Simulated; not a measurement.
Method: DFT PBE, scalar-relativistic, plane waves, PAW. All cells share a 420 eV cutoff and Γ-centred k meshes spaced at most about 0.3 Å⁻¹ (about 0.25 or finer for metals, 2π included). No spin polarisation.

Each guess is relaxed in cell and atoms at zero pressure, on a coarse mesh first where it starts far from rest and then on a converged one. The steps can't lower the symmetry of the start, but it can rise. Energies are static (0 K, no zero-point motion).

Two unrelaxed guesses for ScAlSbP3:

A.

```yaml
crystal:
  lattice:
    - [6.18488, 0.00000, 0.00000]
    - [-3.09244, 5.35626, 0.00000]
    - [0.00000, 0.00000, 3.85729]
  atoms:
    - { symbol: Sc, position: [0.00000, 0.00000, 0.00000] }
    - { symbol: Al, position: [0.33333, 0.66667, 0.00000] }
    - { symbol: Sb, position: [0.66667, 0.33333, 0.00000] }
    - { symbol: P, position: [0.01296, 0.50648, 0.50000] }
    - { symbol: P, position: [0.49352, 0.50648, 0.50000] }
    - { symbol: P, position: [0.49352, 0.98704, 0.50000] }
```

B.

```yaml
crystal:
  lattice:
    - [6.18488, 0.00000, 0.00000]
    - [-3.09244, 5.35626, 0.00000]
    - [0.00000, 0.00000, 3.85729]
  atoms:
    - { symbol: Sc, position: [0.00000, 0.00000, 0.00000] }
    - { symbol: Al, position: [0.66667, 0.33333, 0.00000] }
    - { symbol: Sb, position: [0.33333, 0.66667, 0.00000] }
    - { symbol: P, position: [0.01296, 0.50648, 0.50000] }
    - { symbol: P, position: [0.49352, 0.50648, 0.50000] }
    - { symbol: P, position: [0.49352, 0.98704, 0.50000] }
```

Task: Do they relax into the same structure? If not, which is lower?

Result: Yes. Both fall into one structure. A: P-6m2 at 21.3 Å³/atom → P-6m2 at 21.3 Å³/atom; B: P-6m2 at 21.3 Å³/atom → P-6m2 at 21.3 Å³/atom. Conventional cell: a = 5.302 Å, c = 5.243 Å. Sc is surrounded by 3 Al at 3.06 Å and 3 Sb at 3.06 Å; Al is surrounded by 6 P at 2.92 Å, 3 Sc at 3.06 Å and 3 Sb at 3.06 Å; around Sb lie 3 Sc at 3.06 Å, 3 Al at 3.06 Å and 6 P at 3.17 Å; P is surrounded by 2 P at 2.22 Å, 2 Al at 2.92 Å, 2 P at 3.08 Å and 2 Sb at 3.17 Å.

```yaml
crystal:
  lattice:
    - [5.30177, 0.00000, 0.00000]
    - [-2.65089, 4.59147, 0.00000]
    - [0.00000, 0.00000, 5.24320]
  atoms:
    - { symbol: Sc, position: [0.00000, 0.00000, 0.00000] }
    - { symbol: Al, position: [0.66667, 0.33333, 0.00000] }
    - { symbol: Sb, position: [0.33333, 0.66667, 0.00000] }
    - { symbol: P, position: [0.94566, 0.47283, 0.50000] }
    - { symbol: P, position: [0.52717, 0.47283, 0.50000] }
    - { symbol: P, position: [0.52717, 0.05434, 0.50000] }
```

Ends held by symmetry can be saddle points. This end isn't the lowest form computed: that has space group P4/mmm (No. 123) and lies 274 meV/atom below it. Even the lowest of the cells shown lies +0.22 eV/atom against the elements. Spin–orbit coupling, which can matter for Sb, is left out. Some candidate types were left out of the draw beforehand, so a known form may be missing.
